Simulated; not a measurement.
## K₃VS₄: S-33 NMR of the central transition

Cell: a structure deposited in the COD, its atoms then relaxed with PBE in this cell.

```cif
data_K3VS4
_symmetry_space_group_name_H-M 'Pnma'
_symmetry_Int_Tables_number 62
_cell_length_a 9.1430
_cell_length_b 10.5900
_cell_length_c 9.1070
_cell_angle_alpha 90.000
_cell_angle_beta 90.000
_cell_angle_gamma 90.000
loop_
_atom_site_label
_atom_site_type_symbol
_atom_site_symmetry_multiplicity
_atom_site_Wyckoff_symbol
_atom_site_fract_x
_atom_site_fract_y
_atom_site_fract_z
K1 K 8 d 0.0519 0.9545 0.2078
K9 K 4 c 0.1398 0.2500 0.4132
V V 4 c 0.2170 0.2500 0.9856
S17 S 4 c 0.9991 0.2500 0.0790
S21 S 4 c 0.1989 0.2500 0.7497
S25 S 8 d 0.3314 0.0820 0.0526
```

One atom of each set is listed.

Computed with an electronic-structure code: DFT, r2SCAN, plane waves and PAW, scalar-relativistic, 500 eV cutoff, Γ-centred 3×3×3 k-points, Fermi–Dirac smearing 0.02 eV.

S-33 has I = 3/2 and Q = -69.40 mb (Pyykkö 2018); at 35.2 T its Larmor frequency is ν₀ = 115.2 MHz. Only the quadrupole interaction is simulated: positions count from each site's isotropic chemical shift, and J coupling is left out, as are shift anisotropy and dipolar coupling, which fast spinning averages.

(1) What does the S-33 spectrum (fast magic-angle spinning) show for each site?

## Answers

(1) 

| site | first shell | C_Q (MHz) | η | P_Q (MHz) | δ_QIS (ppm) | breadth (kHz) |
| --- | --- | --- | --- | --- | --- | --- |
| S17 | 1 V at 2.17 Å; also 2 K at 3.29–3.30 Å | -2.39 | 0.18 | 2.41 | -10.9 | 2.82 |
| S21 | 1 V at 2.16 Å; also 5 K at 3.11–3.18 Å | -3.63 | 0.36 | 3.71 | -26.0 | 6.91 |
| S25 | 1 V at 2.15 Å; also 4 K at 3.22–3.35 Å | -2.20 | 0.11 | 2.21 | -9.17 | 2.34 |

δ_QIS = −(ν_Q²/30ν₀²)[I(I+1) − 3/4](1 + η²/3) × 10⁶ ppm with ν_Q = 3|C_Q|/[2I(2I−1)]; it falls as 1/B₀² in ppm, and the breadth as 1/B₀ in kHz.

At S17, S21 and S25 V_zz points along its bond to V (within 10°) in each case.

Time and hardware: the run behind this (32 atoms in its input) took 60 s of wall time on 4 threads of AMD EPYC 7R43 (Zen 3), with a peak memory of 5.5 GiB. The command was `dft run input.yaml --threads 4 --pin off --max-ram 10240MiB --backend cpu --events-out ev --progress --plain --runs-dir out`. The host was shared with other jobs. The program was a development build.
